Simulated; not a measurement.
## Two states of CrCuSe2

```yaml
crystal:
  lattice:
    - [3.69191, -0.05681, -0.09316]
    - [-1.89516, 3.29619, -0.06700]
    - [-2.02655, 0.88651, 6.47946]
  atoms:
    - { symbol: Cr, position: [0.99774, 0.98616, 0.00189] }
    - { symbol: Se, position: [0.12343, 0.86370, 0.39853] }
    - { symbol: Se, position: [0.74823, 0.26196, 0.22968] }
    - { symbol: Cu, position: [0.25231, 0.75990, 0.77133] }
```

Single point with PBE. Cutoff 420 eV, PAW datasets, 6×6×3 Γ-centred k mesh, fermi-dirac filling (width 0.0664 eV).

State A: Cr1 up (collinear spin). State B: no moments (no spin polarisation).

Q: Compare the two self-consistent states.

A: State A is lower by 179.7 meV an atom at zero smearing; in free energy at this smearing B lies +172.2 meV an atom from A.

```tsv
state	free energy (meV/atom)	largest moment in a small sphere (μB)	net moment (μB/cell)	gap on mesh (eV)	pressure (GPa)	largest force (eV/Å)
A	0.0	2.83	2.95	metal	11.7	3.48
B	172.2	0.00	0.00	metal	6.1	4.26
```

Origin: a cell with a point defect, so it need not be a known compound. Caveats: the k mesh is coarse if the cell is a metal; atoms or cell far from equilibrium; odd electron count without spin polarisation, so a magnetic state may lie lower.

Cost: of two timed runs behind this (inputs of 4 atoms), the shorter needed 59 s of wall time and the longer 91 s, on one thread (processor not recorded). The program was a development build.
